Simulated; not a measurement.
# GaN: levels at named points

The task, for GaN: read the levels at named points of the zone under several functionals.

Method: DFT PBEsol, scalar-relativistic, plane waves, PAW.

That is the level of the relaxation; later steps name their own.

**The experiment to reproduce.**

A printed reference work, textbook reports, for a bulk crystal of GaN at 0 K: band gap 3.299 eV (direct).

The results are compared with them further down.

## Step 1: The structure to begin with

Symmetry: F-43m, No. 216, cubic system. Conventional cell: a = 4.507 Å, b = 4.507 Å, c = 4.507 Å, α = 90.00°, β = 90.00°, γ = 90.00°. Around Ga (site symmetry -43m) lie 4 N at 1.95 Å. Around N (site symmetry -43m) lie 4 Ga at 1.95 Å.

Coordinates:

```
Ga N
1.0
     0.00000    2.25350    2.25350
     2.25350    0.00000    2.25350
     2.25350    2.25350    0.00000
Ga N
1 1
Direct
  0.00000 0.00000 0.00000
  0.25000 0.25000 0.25000
```

## Step 2: Quick check of gap, pressure and forces

input.yaml

```yaml
crystal:
  lattice:
    - [0.0, 2.25350061, 2.25350061]
    - [2.25350061, 0.0, 2.25350061]
    - [2.25350061, 2.25350061, 0.0]
  atoms:
    - { symbol: Ga, position: [0.0, 0.0, 0.0] }
    - { symbol: "N", position: [0.25, 0.25, 0.25] }
basis:
  ecutwfc: 420
kpoints:
  mp_grid: { grid: [8, 8, 8] }
hamiltonian:
  xc: pbesol
scf:
  occupations: { method: gaussian, width: 0.1 }
output:
  forces: true
  stress: true
  eigenvalues: true
```

Command:

```sh
$ dft run input.yaml --threads 2 --pin off --max-ram 5120MiB --backend cpu --events-out ev --progress --plain --runs-dir out
```

Log, cut to the lines that bear on the results:

```text
[...]
SCF converged after 6 iterations
Free energy (F): -4122.834161 eV
[...]
E sigma→0 (E₀):  -4122.834161 eV
Fermi energy:    10.345590 eV
[...]
--- Forces (eV/Å), atoms counted from 1 ---
  atom   1  Ga     0.00000000    -0.00000000     0.00000000
  atom   2  N     -0.00000000     0.00000000     0.00000000
[...]
--- Stress (GPa, compression-positive) ---
       -1.115174       0.000000      -0.000000
        0.000000      -1.115174       0.000000
        0.000000       0.000000      -1.115174
  P = ⅓ Tr σ = -1.1152 GPa (-11.152 kbar)
--- Band table (eV; the first three rows and the last of 29) ---
  k-point 0: bands = ["-6.4152", "-3.9709", "-3.9709", "-3.9709", "-3.6508", "-3.6508", "9.5101", "9.5101", "9.5101", "11.1745", "19.7113", "19.7113", "19.7113"]
[...]
```

Run time: 1.7 s. Hardware: 2 threads of Intel Xeon at 2.50GHz (Skylake/Cascade Lake), shared host; peak memory 0.31 GiB.

Read-out: pressure -1.1 GPa, largest force 0.00 eV/Å, gap on this mesh 1.66 eV. By this gap the next run takes a mesh of 10×10×10 and a smearing of 0.02 eV.

## Step 3: Full relaxation

Edit input.yaml of step 2 so:

```diff
@@ -11,3 +11,3 @@
 kpoints:
-  mp_grid: { grid: [8, 8, 8] }
+  mp_grid: { grid: [10, 10, 10] }
 hamiltonian:
@@ -15,3 +15,3 @@
 scf:
-  occupations: { method: gaussian, width: 0.1 }
+  occupations: { method: gaussian, width: 0.02 }
 output:
@@ -20 +20,6 @@
   eigenvalues: true
+relax:
+  adjacent_minimum: "off"
+  f_tol: 0.005
+  max_steps: 80
+  cell: { stress_tol: 0.05 }
```

Command:

```sh
$ dft run input.yaml --threads 2 --pin off --max-ram 5120MiB --backend cpu --events-out ev --progress --plain --runs-dir out
```

Log:

```text
Warning: RAYON_NUM_THREADS=2 ignored (pool sized by the plan → 2); use --threads N
Engine: dft, x86_64-unknown-linux-gnu
Pseudopotentials: kind: paw
Pseudopotential: Ga, paw, valence charge 13, recommended cutoff 420 eV (normal), Ga.paw
Pseudopotential: N, paw, valence charge 5, recommended cutoff 420 eV (normal), N.paw
Functional definition: PBEsol
  exchange = pbesol_x
  correlation = pbesol_c
Crystal: 2 atoms, lattice volume = 22.888 Å³
Basis set: ecut = 420 eV, 459 PW (Γ), exchange–correlation on 48×48×48 points (8 copies of the dense FFT grid, shifted against one another)
Bands: 13, of which v1, the nominal top of the filled ones, is band 9 counted from 1 (8 counted from 0)
Symmetry: 24 space group operations
Space group: F-43m (ITA 216), of the structure as read, at distance tolerance 2.8e-5 Å
k-points: 47 of 1000 (time reversal used)
Non-local potential: Ga, projectors of the file, l = 0: 2, l = 1: 2, l = 2: 3, l = 3: 1
Non-local potential: N, projectors of the file, l = 0: 2, l = 1: 2, l = 2: 1
PAW form: soft (Blöchl's): semilocal exchange-correlation on the pseudo side does not see the compensation charge
PAW frozen core: Ga, regenerated for the run's functional, and the local potential with it (the file was generated under x = pbe(κ = 0.804, μ = 0.2195149727645171), c = pbe(β = 0.06672455060314922))
PAW frozen core: N, regenerated for the run's functional, and the local potential with it (the file was generated under x = pbe(κ = 0.804, μ = 0.2195149727645171), c = pbe(β = 0.06672455060314922))
PAW one-centre angular grid: Ga, 590 points (default); XC on 64 Gauss nodes
PAW one-centre angular grid: N, 110 points (default); XC on 64 Gauss nodes
Initial density: superposition of atomic densities (neutral atoms: chi_scale 0, normalization atom), corrected by the library's trained network
Initial wavefunctions: pseudopotential atomic-orbital guess
Functional: x = pbesol(κ = 0.804, μ = 0.12345679012345678), c = pbesol(β = 0.046)
SCF iter   1: F=—  HF=-4122.844166 eV  |F-HF|=—  |Δ(HF+E_count)|=         —  Δρ=1.23e-2  dr2=3.37e-2  ethr=1.77e-3  ⟨swp⟩=4.9  Hψ=3269  notcnv=0
preconditioner: auto → none  [insulator: Δε(μ)=1.570 eV  Ē_g=18.624 eV  σ=0.020 eV  W_gap=1.00  n_scr=8 (ndim 8)  ℏωp=32.9 eV  f_vac=0.001  D(μ)=0.00/eV (n_scr^D=0)  ε∞_Penn≈4.1]
SCF iter   2: F=—  HF=-4122.835731 eV  |F-HF|=—  |Δ(HF+E_count)|=   8.43e-3  Δρ=4.09e-3  dr2=4.34e-3  ethr=1.87e-4  ⟨swp⟩=2.0  Hψ=1171  notcnv=0
SCF iter   3: F=—  HF=-4122.834648 eV  |F-HF|=—  |Δ(HF+E_count)|=   1.08e-3  Δρ=1.03e-3  dr2=1.01e-4  ethr=2.41e-5  ⟨swp⟩=2.5  Hψ=1078  notcnv=0
SCF iter   4: F=—  HF=-4122.834562 eV  |F-HF|=—  |Δ(HF+E_count)|=   8.63e-5  Δρ=3.23e-4  dr2=7.99e-6  ethr=5.62e-7  ⟨swp⟩=2.1  Hψ=977  notcnv=0
SCF iter   5: F=—  HF=-4122.834565 eV  |F-HF|=—  |Δ(HF+E_count)|=   3.51e-6  Δρ=2.69e-5  dr2=1.15e-7  ethr=4.44e-8  ⟨swp⟩=2.0  Hψ=970  notcnv=0
SCF iter   6: F=-4122.834565 eV  HF=-4122.834565 eV  |F-HF|=5.20e-10  |Δ(HF+E_count)|=   1.89e-8  Δρ=3.81e-6  dr2=1.30e-9  ethr=5.56e-10  ⟨swp⟩=4.2  Hψ=1930  notcnv=0
SCF 1 converged in 6 iterations: F = -4122.834565 eV  dr2 = 1.30e-9
relax step   1: F+E_penalty+E_count = -4122.83456516 eV  Δ(F+E_penalty+E_count) = +0.000e0 eV  max|allowed force component| = 2.128e-16 eV/Å  Δτ_max = 0.0000 Å  P = -1.109 GPa  Ω = 22.888 Å³  (6 SCF iters, dr2 threshold 1.00e-7 eV, accepted)
Crystal: 2 atoms, lattice volume = 22.808 Å³
Initial density: handed on by an earlier stage of this run
Initial wavefunctions: those handed on with the density
iter 1 solved again at ethr=6.28e-7 eV; its pass at ethr=3.10e-3 eV (dr2=1.13e-4 eV) is discarded
SCF iter   1: F=—  HF=-4122.835245 eV  |F-HF|=—  |Δ(HF+E_count)|=         —  Δρ=6.63e-4  dr2=1.13e-4  ethr=6.28e-7  ⟨swp⟩=1.6  Hψ=3469  notcnv=0
preconditioner: auto → none  [insulator: Δε(μ)=1.692 eV  Ē_g=18.684 eV  σ=0.020 eV  W_gap=1.00  n_scr=8 (ndim 8)  ℏωp=33.0 eV  f_vac=0.000  D(μ)=0.00/eV (n_scr^D=0)  ε∞_Penn≈4.1]
SCF iter   2: F=—  HF=-4122.835219 eV  |F-HF|=—  |Δ(HF+E_count)|=   2.53e-5  Δρ=2.26e-4  dr2=1.50e-5  ethr=6.27e-7  ⟨swp⟩=1.8  Hψ=769  notcnv=0
SCF iter   3: F=—  HF=-4122.835216 eV  |F-HF|=—  |Δ(HF+E_count)|=   3.12e-6  Δρ=4.85e-5  dr2=2.82e-7  ethr=8.32e-8  ⟨swp⟩=2.4  Hψ=867  notcnv=0
iter 4 did not close the SCF: its close was put off for the readings that it lacked (scf_convergence_deferred on its scf_iter line)
SCF iter   4: F=-4122.835216 eV  HF=-4122.835216 eV  |F-HF|=5.02e-9  |Δ(HF+E_count)|=   2.19e-7  Δρ=1.78e-5  dr2=3.52e-8  ethr=1.57e-9  ⟨swp⟩=2.1  Hψ=1003  notcnv=0
iter 5 did not close the SCF: its close was put off for the readings that it lacked (scf_convergence_deferred on its scf_iter line)
SCF iter   5: F=-4122.835216 eV  HF=-4122.835216 eV  |F-HF|=5.91e-11  |Δ(HF+E_count)|=   1.12e-8  Δρ=2.09e-6  dr2=5.22e-10  ethr=1.96e-10  ⟨swp⟩=2.0  Hψ=971  notcnv=0
SCF iter   6: F=-4122.835216 eV  HF=-4122.835216 eV  |F-HF|=5.46e-12  |Δ(HF+E_count)|=  2.48e-10  Δρ=1.49e-7  dr2=2.40e-12  ethr=2.90e-12  ⟨swp⟩=1.3  Hψ=1827  notcnv=0
SCF 2 converged in 6 iterations: F = -4122.835216 eV  dr2 = 2.40e-12
relax step   2: F+E_penalty+E_count = -4122.83521615 eV  Δ(F+E_penalty+E_count) = -6.510e-4 eV  max|allowed force component| = 8.442e-17 eV/Å  Δτ_max = 0.0000 Å  P = -0.445 GPa  Ω = 22.808 Å³  energy of the carried Pulay correction = +2.625e-4 eV  (6 SCF iters, dr2 threshold 2.00e-7 eV, accepted)
Crystal: 2 atoms, lattice volume = 22.754 Å³
iter 1 solved again at ethr=2.82e-7 eV; its pass at ethr=3.10e-3 eV (dr2=5.08e-5 eV) is discarded
SCF iter   1: F=—  HF=-4122.835477 eV  |F-HF|=—  |Δ(HF+E_count)|=         —  Δρ=4.45e-4  dr2=5.06e-5  ethr=2.82e-7  ⟨swp⟩=1.6  Hψ=3458  notcnv=0
preconditioner: auto → none  [insulator: Δε(μ)=1.705 eV  Ē_g=18.701 eV  σ=0.020 eV  W_gap=1.00  n_scr=8 (ndim 8)  ℏωp=33.0 eV  f_vac=0.000  D(μ)=0.00/eV (n_scr^D=0)  ε∞_Penn≈4.1]
SCF iter   2: F=—  HF=-4122.835466 eV  |F-HF|=—  |Δ(HF+E_count)|=   1.07e-5  Δρ=1.52e-4  dr2=6.71e-6  ethr=2.81e-7  ⟨swp⟩=1.8  Hψ=769  notcnv=0
SCF iter   3: F=—  HF=-4122.835465 eV  |F-HF|=—  |Δ(HF+E_count)|=   1.39e-6  Δρ=3.26e-5  dr2=1.27e-7  ethr=3.73e-8  ⟨swp⟩=2.4  Hψ=860  notcnv=0
iter 4 did not close the SCF: its close was put off for the readings that it lacked (scf_convergence_deferred on its scf_iter line)
SCF iter   4: F=-4122.835465 eV  HF=-4122.835465 eV  |F-HF|=2.38e-9  |Δ(HF+E_count)|=   9.74e-8  Δρ=1.20e-5  dr2=1.59e-8  ethr=7.07e-10  ⟨swp⟩=2.1  Hψ=1007  notcnv=0
iter 5 did not close the SCF: its close was put off for the readings that it lacked (scf_convergence_deferred on its scf_iter line)
SCF iter   5: F=-4122.835465 eV  HF=-4122.835465 eV  |F-HF|=3.37e-11  |Δ(HF+E_count)|=   5.43e-9  Δρ=1.42e-6  dr2=2.43e-10  ethr=8.82e-11  ⟨swp⟩=2.1  Hψ=978  notcnv=0
SCF iter   6: F=-4122.835465 eV  HF=-4122.835465 eV  |F-HF|=0.00e0  |Δ(HF+E_count)|=  1.14e-10  Δρ=1.01e-7  dr2=1.10e-12  ethr=1.35e-12  ⟨swp⟩=1.0  Hψ=1810  notcnv=0
SCF 3 converged in 6 iterations: F = -4122.835465 eV  dr2 = 1.10e-12
relax step   3: F+E_penalty+E_count = -4122.83546496 eV  Δ(F+E_penalty+E_count) = -2.488e-4 eV  max|allowed force component| = 6.129e-17 eV/Å  Δτ_max = 0.0000 Å  P = +0.004 GPa  Ω = 22.754 Å³  energy of the carried Pulay correction = +4.378e-4 eV  (6 SCF iters, dr2 threshold 2.00e-7 eV, accepted)
Initial wavefunctions: pseudopotential atomic-orbital guess (no wavefunctions were taken with the density)
iter 1 solved again at ethr=1.72e-8 eV; its pass at ethr=3.10e-3 eV (dr2=3.09e-6 eV) is discarded
SCF iter   1: F=—  HF=-4122.835027 eV  |F-HF|=—  |Δ(HF+E_count)|=         —  Δρ=3.61e-5  dr2=4.79e-8  ethr=1.72e-8  ⟨swp⟩=3.1  Hψ=5016  notcnv=0
preconditioner: auto → none  [insulator: Δε(μ)=1.702 eV  Ē_g=18.701 eV  σ=0.020 eV  W_gap=1.00  n_scr=8 (ndim 8)  ℏωp=33.0 eV  f_vac=0.000  D(μ)=0.00/eV (n_scr^D=0)  ε∞_Penn≈4.1]
SCF iter   2: F=—  HF=-4122.835025 eV  |F-HF|=—  |Δ(HF+E_count)|=   2.04e-6  Δρ=1.81e-5  dr2=1.21e-8  ethr=2.66e-10  ⟨swp⟩=2.1  Hψ=963  notcnv=0
SCF iter   3: F=—  HF=-4122.835025 eV  |F-HF|=—  |Δ(HF+E_count)|=   2.20e-8  Δρ=3.37e-6  dr2=7.93e-10  ethr=6.74e-11  ⟨swp⟩=2.0  Hψ=1034  notcnv=0
SCF iter   4: F=—  HF=-4122.835025 eV  |F-HF|=—  |Δ(HF+E_count)|=  5.30e-10  Δρ=9.29e-7  dr2=5.81e-11  ethr=4.40e-12  ⟨swp⟩=2.0  Hψ=1034  notcnv=0
iter 5 did not close the SCF: its close was put off for the readings that it lacked (scf_convergence_deferred on its scf_iter line)
SCF iter   5: F=-4122.835025 eV  HF=-4122.835025 eV  |F-HF|=9.09e-13  |Δ(HF+E_count)|=  4.09e-11  Δρ=8.72e-8  dr2=4.40e-13  ethr=1.00e-12  ⟨swp⟩=1.9  Hψ=856  notcnv=0
SCF iter   6: F=-4122.835025 eV  HF=-4122.835025 eV  |F-HF|=1.82e-12  |Δ(HF+E_count)|=    0.00e0  Δρ=6.71e-9  dr2=2.30e-15  ethr=1.00e-12  ⟨swp⟩=3.0  Hψ=2245  notcnv=0
SCF 4 converged in 6 iterations: F = -4122.835025 eV  dr2 = 2.30e-15
relax step   4: F+E_penalty+E_count = -4122.83502510 eV  Δ(F+E_penalty+E_count) = +4.399e-4 eV  max|allowed force component| = 9.483e-17 eV/Å  Δτ_max = 0.0000 Å  P = -0.020 GPa  Ω = 22.754 Å³  stress off target by 1.99e-2 GPa  SCF on the basis re-selected at this cell (its energy is not comparable with the rows above)  (6 SCF iters)
basis re-selected at this cell: Δ(F+E_penalty+E_count) = +4.399e-4 eV, ΔP = -0.024 GPa vs the last step (what re-selecting the basis moved, of the pressure what is left beyond the Pulay correction that the steps carried, after the strain that the cell walked since its last selection, with what the two solves' SCF thresholds leave and, on support functions, any second-order correction that the steps lacked; it is no measure of the basis error at this ecutwfc). This SCF's stress stands 1.99e-2 GPa from its target on what of the cell is left free (relax.cell.stress_tol is 5.00e-2 GPa) and its largest allowed force component is 9.48e-17 eV/Å (relax.f_tol is 5.00e-3 eV/Å): within both
SCF converged after 6 iterations
Free energy (F): -4122.835025 eV
Harris-Foulkes:  -4122.835025 eV  (|F-HF|=1.82e-12)
Internal energy: -4122.835025 eV  (E = F + TS)
E sigma→0 (E₀):  -4122.835025 eV
Fermi energy:    10.449673 eV
--- Per-component energies (eV) ---
  E_band       = -6.796664
  E_kinetic    = 246.672873
  E_local      = -1945.354598  (includes V_loc(G=0)·N_el)
  E_nonlocal   = 475.427673
  E_hartree    = 893.640426
  E_xc         = -127.706835
  E_vxc        = -133.880404  (∫ρ·V_xc dr)
  E_paw        = -2075.875475  (= ΣΔE_a)
  E_vpaw       = -436.943180  (= ΣTr[D̂ρ^β])
  E_aug_tail   = 0.000120  (compensation charges beyond the density's cutoff)
  E_ewald      = -1590.530284
  E_core_change = 0.891077  (= ΣΔE_core)
  E_smearing   = -0.000000  (= −TS)
  E_closure    = -0.000000  (closes the sum)
  Σ components = -4122.835025   (vs F -4122.835025, Δ=0.00e0)
--- Forces (eV/Å), atoms counted from 1 ---
  atom   1  Ga    -0.00000000    -0.00000000    -0.00000000
  atom   2  N     -0.00000000     0.00000000     0.00000000
  max |Σ_I F_I| component: 4.63e-17 eV/Å
--- Stress (GPa, compression-positive) ---
       -0.019853      -0.000000       0.000000
       -0.000000      -0.019853       0.000000
        0.000000       0.000000      -0.019853
  P = ⅓ Tr σ = -0.0199 GPa (-0.199 kbar)
--- Band table (eV; the first three rows and the last of 47) ---
  k-point 0: bands = ["-6.3768", "-3.8877", "-3.8877", "-3.8877", "-3.5616", "-3.5616", "9.5987", "9.5987", "9.5987", "11.3004", "19.8367", "19.8367", "19.8367"]
  k-point 1: bands = ["-6.2642", "-3.8738", "-3.8738", "-3.8493", "-3.5630", "-3.5630", "8.4878", "9.4905", "9.4905", "12.1614", "19.3342", "20.0025", "20.0025"]
  k-point 2: bands = ["-5.9807", "-3.8417", "-3.8417", "-3.6864", "-3.5619", "-3.5619", "6.6589", "9.2228", "9.2228", "13.2345", "18.5529", "20.2664", "20.2664"]
  k-point 46: bands = ["-5.2764", "-3.7469", "-3.6991", "-3.5648", "-3.5346", "-1.5745", "3.7769", "5.9347", "5.9558", "15.3285", "17.8015", "20.2650", "20.6469"]
--- Relaxed structure (3 steps of the walk, 3 accepted, 1 SCFs on fresh bases) ---
  F+E_penalty+E_count = -4122.83502510 eV   max|allowed force component| = 9.483e-17 eV/Å   (the final SCF, on the basis selected at the relaxed cell)
  cell:  # Å, volume = 22.7544 Å³
    - [3.503068272615718e-34, 2.2491150714869512, 2.2491150714869512]
    - [2.2491150714869512, 2.031779598117116e-33, 2.2491150714869512]
    - [2.2491150714869512, 2.2491150714869512, 1.7069496310200222e-33]
  atoms:
    - { symbol: Ga, position: [-2.5105026315646323e-34, 4.255390985418065e-34, 2.9378222284266977e-34] }
    - { symbol: N, position: [0.25, 0.25, 0.25] }
```

Run time: 10 s. Hardware: 2 threads of Intel Xeon at 2.50GHz (Skylake/Cascade Lake), shared host; peak memory 0.34 GiB.

Relaxation path:

```
step  energy from step 1 (eV/cell)  largest force component (eV/Å)  pressure (GPa)  volume (Å³)
   1                        0.0000                          0.0000           -1.11        22.89
   2                       -0.0007                          0.0000           -0.44        22.81
   3                       -0.0009                          0.0000            0.00        22.75
   4                       -0.0005                          0.0000           -0.02        22.75
```

Step 1 is the start. Step 4 repeats the geometry before it on a plane-wave basis chosen anew for that cell, so its energy need not be comparable with the rows above.

Lengths and angles in the start's conventional setting:

|  | before | after | change |
| --- | --- | --- | --- |
| a (Å) | 4.507 | 4.498 | -0.2 % |
| b (Å) | 4.507 | 4.498 | -0.2 % |
| c (Å) | 4.507 | 4.498 | -0.2 % |
| volume (Å³/atom) | 11.44 | 11.38 | -0.6 % |
| shortest distance (Å) | 1.952 | 1.948 | -0.2 % |
| space group (0.01 Å) | F-43m | F-43m | same |

Forces and stress were held to the start's 24 operations: a distortion of lower symmetry was not tested.

## Step 4: Band edges over the whole zone

input.yaml

```yaml
crystal:
  lattice:
    - [0.0, 2.2491150715, 2.2491150715]
    - [2.2491150715, 0.0, 2.2491150715]
    - [2.2491150715, 2.2491150715, 0.0]
  atoms:
    - { symbol: Ga, position: [0.0, 0.0, 0.0] }
    - { symbol: "N", position: [0.25, 0.25, 0.25] }
basis:
  ecutwfc: 420
kpoints:
  mp_grid: { grid: [10, 10, 10] }
  band_path: { path: [VBM, CBM], npoints: 2 }
hamiltonian:
  xc: pbesol
scf:
  occupations: { method: gaussian, width: 0.02 }
output:
  forces: true
  stress: true
  eigenvalues: true
```

Command:

```sh
$ dft run input.yaml --threads 2 --pin off --max-ram 5120MiB --backend cpu --events-out ev --progress --plain --runs-dir out
```

Log, cut to the lines that bear on the results:

```text
Warning: RAYON_NUM_THREADS=2 ignored (pool sized by the plan → 2); use --threads N
[...]
Pseudopotentials: kind: paw
Pseudopotential: Ga, paw, valence charge 13, recommended cutoff 420 eV (normal), Ga.paw
Pseudopotential: N, paw, valence charge 5, recommended cutoff 420 eV (normal), N.paw
Functional definition: PBEsol
[...]
Crystal: 2 atoms, lattice volume = 22.754 Å³
[...]
  atom   1  Ga     0.00000000    -0.00000000     0.00000000
  atom   2  N     -0.00000000     0.00000000    -0.00000000
[...]
--- Stress (GPa, compression-positive) ---
       -0.019925      -0.000000      -0.000000
       -0.000000      -0.019925       0.000000
       -0.000000       0.000000      -0.019925
  P = ⅓ Tr σ = -0.0199 GPa (-0.199 kbar)
--- Band table (eV; the first three rows and the last of 47) ---
  k-point 0: bands = ["-6.3768", "-3.8877", "-3.8877", "-3.8877", "-3.5617", "-3.5617", "9.5986", "9.5986", "9.5986", "11.3004", "19.8367", "19.8367", "19.8367"]
[...]
```

It took 3.6 s on 2 threads of Intel Xeon at 2.50GHz (Skylake/Cascade Lake), shared host; peak memory 0.32 GiB.

[end of part 1 of 3]
